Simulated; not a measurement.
# Y2Te3: phonons across the zone

Computed with DFT PBE, scalar-relativistic, plane waves, PAW. Plane waves to 420 eV; Γ-centred k mesh 10×10×4; Fermi-Dirac smearing of 0.15 eV. No spin polarisation. Phonons by linear response, acoustic sum rule imposed.

The cell, relaxed at this level:
```
CELL_PARAMETERS angstrom
4.24224 0.00000 0.00000
0.00000 4.24224 0.00000
0.00000 0.00000 8.78655
ATOMIC_POSITIONS crystal
Y 0.50000 0.00000 0.26014
Y 0.00000 0.50000 0.73986
Te 0.00000 0.50000 0.36936
Te 0.50000 0.00000 0.63064
Te 0.50000 0.50000 0.00000
```

It was reached by relaxing an invented guess, and it needn't be the stable form of this composition. In a metal, frequencies and elastic constants depend on the k mesh and the smearing, soft modes and shear constants most. Spin–orbit coupling is left out, which matters for heavy elements. The q mesh is coarse, so values between its points are rough.

Force constants from linear response on a 2×2×1 q mesh.

Path: Γ–X–M–Γ–Z–R–A–Z | X–R | M–A. Only the points of the 2×2×1 mesh were computed; the rest is interpolation, which is rough on so few points. On the mesh no mode is imaginary. Distance along the path (Å⁻¹), then the branches (cm⁻¹, negative for imaginary):
```
0.000  0 0 0 56 56 83 83 106 124 144 144 150 150 154 159
0.185  20 24 40 60 68 84 84 105 124 142 146 147 151 154 159
0.370  40 40 70 73 82 88 91 101 128 134 141 146 149 156 164
0.555  46 60 80 87 94 95 96 104 122 130 133 144 150 157 173
0.741  47 75 79 86 96 100 104 108 113 128 129 144 152 159 176
0.926  52 77 78 85 96 98 103 104 119 122 138 144 150 157 173
1.111  61 75 81 85 88 96 103 104 113 131 142 143 149 153 165
1.296  70 73 80 84 87 88 99 106 110 135 137 144 153 154 158
1.481  74 75 75 78 90 90 94 105 111 135 135 144 154 155 156
1.743  67 73 75 85 88 94 98 108 111 136 139 143 149 156 157
2.005  51 60 70 80 90 97 98 105 119 136 141 144 148 156 158
2.267  27 35 52 68 71 85 86 104 125 140 144 150 152 152 157
2.528  0 0 0 56 56 83 83 106 124 144 144 150 150 154 159
2.618  9 9 20 55 55 83 83 105 123 144 144 149 150 150 163
2.707  17 17 39 51 51 85 85 100 121 144 144 145 150 150 168
2.797  25 25 46 46 56 86 86 92 119 142 144 144 150 150 172
2.886  29 29 42 42 67 85 87 87 119 141 144 144 150 150 173
3.071  37 46 47 50 73 86 87 91 117 140 141 147 148 152 171
3.256  44 56 64 69 88 90 94 98 115 134 140 141 153 156 170
3.441  47 63 80 86 89 96 99 110 122 124 133 143 151 156 175
3.627  47 66 83 89 96 100 104 108 116 128 131 143 148 158 178
3.812  52 65 85 90 92 99 104 107 120 122 138 143 147 156 174
3.997  59 63 85 90 92 97 103 106 112 130 139 143 149 152 167
4.182  64 64 78 86 94 95 103 104 112 132 135 144 149 152 162
4.367  66 66 74 80 94 100 101 101 116 133 133 144 147 154 162
4.629  59 68 74 92 92 97 99 106 113 130 140 143 149 150 163
4.891  53 66 66 85 91 95 100 102 117 133 139 140 150 154 164
5.152  42 51 53 60 78 86 91 93 115 138 143 144 151 152 169
5.414  29 29 42 42 67 85 87 87 119 141 144 144 150 150 173
5.459  47 75 78 87 96 100 104 108 113 128 129 144 152 159 176
5.548  47 73 77 91 95 100 104 108 114 128 129 144 151 159 177
5.638  47 69 80 92 94 100 104 108 115 128 130 144 149 158 177
5.727  47 67 82 90 95 100 104 108 116 128 131 143 148 158 178
5.772  74 75 75 78 90 90 94 105 111 135 135 144 154 155 156
5.861  73 73 74 78 92 92 94 104 112 135 135 144 152 154 158
5.951  70 70 74 79 94 96 96 102 113 134 134 144 150 154 160
6.040  67 67 74 80 94 99 99 100 115 133 133 144 148 154 162
6.129  66 66 74 80 94 100 101 101 116 133 133 144 147 154 162
```

Run time: the PBE phonon run behind this took 13 min (wall time) on one thread of AMD EPYC 9R45 (Zen 5), with a peak memory of 1.8 GiB. Command: `dft run input.yaml --threads 1 --pin off --max-ram 2560MiB --backend cpu --events-out ev --progress --plain --runs-dir out`. The host was shared with other jobs. The program was a development build.
